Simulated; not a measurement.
input.yaml

```yaml
crystal:
  lattice:
    - [2.8610290313, 0.0, 0.0]
    - [-1.4305145156, 2.4777238221, 0.0]
    - [0.0, 0.0, 5.2442395934]
  atoms:
    - { symbol: Nb, position: [0.3333333333, 0.6666666667, 0.25] }
    - { symbol: Nb, position: [0.6666666667, 0.3333333333, 0.75] }
hamiltonian:
  xc: r2scan
  pseudopotentials:
    kind: paw
    paw:
      Nb: "pseudopotentials/Nb.paw"
basis:
  ecutwfc: 500
  fft_grid_basis: typed
kpoints:
  mp_grid: { grid: [21, 21, 10], shift: [0, 0, 0] }
magnetization:
  spin_polarized: false
scf:
  occupations: { method: fermi_dirac, width: 0.1 }
```

Terminal output

```
Engine: dft, x86_64-unknown-linux-gnu
Pseudopotentials: kind: paw
Pseudopotential: Nb, paw, valence charge 13, recommended cutoff 500 eV (meta_gga) 
Functional definition: r2SCAN
  parameter k0 = 0.174
  parameter k1 = 0.065
  parameter a1 = 4.9479
  exchange = r2scan_x(k0 = k0, k1 = k1, a1 = a1)
  correlation = r2scan_c
Crystal: 2 atoms, lattice volume = 37.176 Å³
Basis set: ecut = 500 eV, 931 PW (Γ), exchange–correlation on 96×96×160 points (64 copies of the dense FFT grid, shifted against one another)
Bands: 17, of which v1, the nominal top of the filled ones, is band 13 counted from 1 (12 counted from 0)
Symmetry: 24 space group operations
Space group: P63/mmc (ITA 194), of the structure as read, at distance tolerance 3.3e-5 Å
k-points: 288 of 4410
Non-local potential: Nb, projectors of the file, l = 0: 3, l = 1: 2, l = 2: 2, l = 3: 1
PAW form: soft (Blöchl's): semilocal exchange-correlation on the pseudo side does not see the compensation charge
PAW frozen core: Nb, regenerated for the run's functional (the file was generated under x = pbe(κ = 0.804, μ = 0.2195149727645171), c = pbe(β = 0.06672455060314922))
PAW one-centre angular grid: Nb, 590 points (default); XC on 160 Gauss nodes
Initial density: superposition of atomic densities (neutral atoms: chi_scale 0, normalization atom), corrected by the library's trained network
Initial wavefunctions: pseudopotential atomic-orbital guess
Functional: x = r2scan, c = r2scan; τ floored in thin density (d = 2e-4 eV/Å³)
SCF iter   1: F=—  HF=-9126.680449 eV  |F-HF|=—  |Δ(HF+E_count)|=         —  Δρ=8.87e-3  dr2=1.54e-2  dr2_τ=2.23e-2  ethr=1.77e-3  ⟨swp⟩=5.0  Hψ=23134  notcnv=0
SCF iter   2: F=—  HF=-9126.683465 eV  |F-HF|=—  |Δ(HF+E_count)|=   3.02e-3  Δρ=5.05e-3  dr2=4.60e-3  dr2_τ=3.41e-4  ethr=5.91e-5  ⟨swp⟩=2.1  Hψ=9667  notcnv=0
SCF iter   3: F=—  HF=-9126.683629 eV  |F-HF|=—  |Δ(HF+E_count)|=   1.64e-4  Δρ=6.37e-4  dr2=1.23e-4  dr2_τ=3.62e-6  ethr=1.77e-5  ⟨swp⟩=2.6  Hψ=8425  notcnv=0
SCF iter   4: F=—  HF=-9126.683659 eV  |F-HF|=—  |Δ(HF+E_count)|=   3.05e-5  Δρ=1.67e-4  dr2=8.17e-6  dr2_τ=1.44e-6  ethr=4.72e-7  ⟨swp⟩=2.4  Hψ=7644  notcnv=0
SCF iter   5: F=—  HF=-9126.683664 eV  |F-HF|=—  |Δ(HF+E_count)|=   4.95e-6  Δρ=3.08e-5  dr2=2.90e-7  dr2_τ=3.13e-8  ethr=3.14e-8  ⟨swp⟩=2.0  Hψ=6311  notcnv=0
SCF iter   6: F=-9126.683665 eV  HF=-9126.683665 eV  |F-HF|=6.94e-9  |Δ(HF+E_count)|=   1.11e-7  Δρ=6.39e-6  dr2=9.40e-9  dr2_τ=6.47e-10  ethr=3.85e-10  ⟨swp⟩=2.0  Hψ=9837  notcnv=0
SCF 1 converged in 6 iterations: F = -9126.683665 eV  dr2 = 9.40e-9
SCF converged after 6 iterations
Free energy (F): -9126.683665 eV
Harris-Foulkes:  -9126.683665 eV  (|F-HF|=6.94e-9)
Internal energy: -9126.596818 eV  (E = F + TS)
E sigma→0 (E₀):  -9126.640241 eV
Entropy (-TS):   -0.086847 eV (-43.423 meV/atom)
Fermi energy:    17.493979 eV
--- Per-component energies (eV) ---
  E_band       = -172.765544
  E_kinetic    = 787.468736
  E_local      = -1431.660069  (includes V_loc(G=0)·N_el)
  E_nonlocal   = 239.196083
  E_hartree    = 445.901547
  E_xc         = -338.855580
  E_vxc        = -472.820650  (∫ρ·V_xc dr)
  E_paw        = -6180.500957  (= ΣΔE_a)
  E_vpaw       = -216.552627  (= ΣTr[D̂ρ^β])
  E_aug_tail   = 0.000008  (compensation charges beyond the density's cutoff)
  E_vtau       = 29.800809  (kinetic-family band-sum trace: ∫τ·v_τ [+ j·A + Jᵃ·Aᵃ] dr)
  E_ewald      = -2647.761724
  E_core_change = -0.384861  (= ΣΔE_core)
  E_smearing   = -0.086847  (= −TS)
  E_closure    = 0.000000  (closes the sum)
  Σ components = -9126.683665   (vs F -9126.683665, Δ=0.00e0)
```

Launched by

```sh
dft run input.yaml --threads 1 --pin off --max-ram 3584MiB --backend cpu --events-out ev --progress --plain --runs-dir out
```

On 1 thread of Intel(R) Xeon(R) Platinum 8259CL CPU @ 2.50GHz (Skylake/Cascade Lake) (shared host) this took about 25 s of wall time and 20 s of CPU time.
